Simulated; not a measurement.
A generator proposed this cell of Rb₂InH₆.

```xyz
9
Lattice="0.0000 4.2064 4.2064 4.2064 0.0000 4.2064 4.2064 4.2064 0.0000" Properties=species:S:1:pos:R:3 pbc="T T T"
Rb    6.3095    6.3095    6.3095
Rb    2.1032    2.1032    2.1032
In    0.0000    0.0000    0.0000
H     4.2064    4.2064    6.3757
H     4.2064    6.3757    4.2064
H     4.2064    2.0370    4.2064
H     4.2064    4.2064    2.0370
H     6.3757    4.2064    4.2064
H     2.0370    4.2064    4.2064
```

Level of theory: DFT PBE, scalar-relativistic, plane waves, PAW. Cutoff 420 eV; k points 4×4×4 on the computed 9-atom cell (Γ-centred); Gaussian smearing, width 0.10 eV; no spin polarisation.

The zero of energy is the elements' standard structures at the same level (H₂ as a molecule); no fitted shifts are applied.

Question: Estimate its pressure, forces and energy as it stands.

Answer: The pressure is -1.2 GPa (it wants to contract), the largest force is 0.66 eV/Å, and the energy is +0.19 eV/atom against the elements. The shortest distance is 2.04 Å.

Question: Is it a good guess?

Answer: A fair one: relaxing gains under 0.1 eV/atom (the start's value is from the coarse mesh, so the gain is rough) in 7 ionic steps and ends at +0.16 eV/atom on the finer mesh. The symmetry stays Fm-3m (No. 225). The volume per atom grows by 8.8 %, from 16.5 to 18.0 Å³. The shortest distance goes from 2.04 Å (In–H) to 1.92 Å (In–H). Conventional cell: a = 8.652 Å. Rb has 12 H at 3.07 Å and 4 In at 3.75 Å; around In lie 6 H at 1.92 Å and 8 Rb at 3.75 Å; H has 1 In at 1.92 Å, 4 H at 2.71 Å and 4 Rb at 3.07 Å.

The last run used an 8×8×8 mesh for its 9-atom cell and Gaussian smearing of 0.10 eV. The cell is a metal run without spin; a magnetic state may lie lower. With hydrogen, zero-point motion can shift formation energies by some tens of meV/atom. The relaxation can't lower the symmetry of the start, and the grade says only how near the guess is to its own end. Symmetry constrained the relaxation, so the result can be a saddle point.

Wall time of the runs with 9 atoms in the input, where recorded: PBE single point, 2.1 s; PBE cell relaxation (2 runs), 11 to 14 s each. They ran on one thread of Intel Xeon Platinum 8375C (Ice Lake). Launch command: `dft run input.yaml --threads 1 --pin off --max-ram 2048MiB --backend cpu --events-out ev --progress --plain --runs-dir out`. This isn't a like-for-like benchmark. The hosts were shared with other jobs. The program was a development build.
